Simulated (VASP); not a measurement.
Set up this calculation in VASP 6.6.1, as the native input.

- Task: relaxation of the atoms
- Functional: PBEsol
- Potentials or basis: VASP PAW PBE potentials, release 64 (Hf_pv, C)
- Cutoff: 520 eV
- k mesh: 8 × 8 × 4
- Occupations: gaussian, width 0.05 eV
- Spin: no spin polarisation
- Further INCAR settings: ALGO = Normal; EDIFF = 1e-07; IBRION = 2; EDIFFG = -0.02; NSW = 60

The structure of HfC lies in POSCAR:

```
HfC
1.0
    3.8906683800      0.0000000000      0.0000000000
   -1.9453341900      3.3694176600      0.0000000000
    0.0000000000      0.0000000000      6.3373305500
Hf C
2 2
Direct
    0.3333333300      0.6666666700      0.0000000000
    0.6666666700      0.3333333300      0.5000000000
    0.3333333300      0.6666666700      0.3700000000
    0.6666666700      0.3333333300      0.8700000000
```

The cell was built by a generator and needn't be a form met in nature.

The input as run:

INCAR

```
SYSTEM = HfC
PREC = Accurate ; ENCUT = 520
EDIFF = 1E-7 ; ISMEAR = 0
SIGMA = 0.05 ; LREAL = .FALSE.
LASPH = .TRUE. ; NELM = 80
ALGO = Normal ; ISIF = 2
LWAVE = .FALSE. ; LCHARG = .FALSE.
GGA = PS ; IBRION = 2
NSW = 60 ; EDIFFG = -0.02
```

KPOINTS

```
regular mesh
0
G
  8 8 4
  0 0 0
```

Potentials or basis: VASP PAW PBE potentials, release 64 (Hf_pv, C).

The run is started by

```sh
$ cat potpaw_PBE.64/Hf_pv/POTCAR potpaw_PBE.64/C/POTCAR > POTCAR
$ mpirun -np 1 vasp_std > vasp.out
```

It gave:

- Energy gained by relaxing: 12.8 meV/atom
- Ionic steps: 3
- Pressure after relaxing: -28.6 GPa
- Largest force after relaxing: 0.011 eV/Å
- Band gap on the k mesh: 1.07 eV, indirect (least direct gap 1.20 eV)

Caveat: the pressure on the cell as given is tens of GPa; the PAW data sets were made with another functional, which shifts forces and pressure a little; spin-orbit coupling is left out, which moves the levels of the heavy elements.

Wall time 47 s on 1 thread of Intel(R) Xeon(R) 6975P-C (Granite Rapids), with other jobs on the host, peak memory 0.22 GiB.
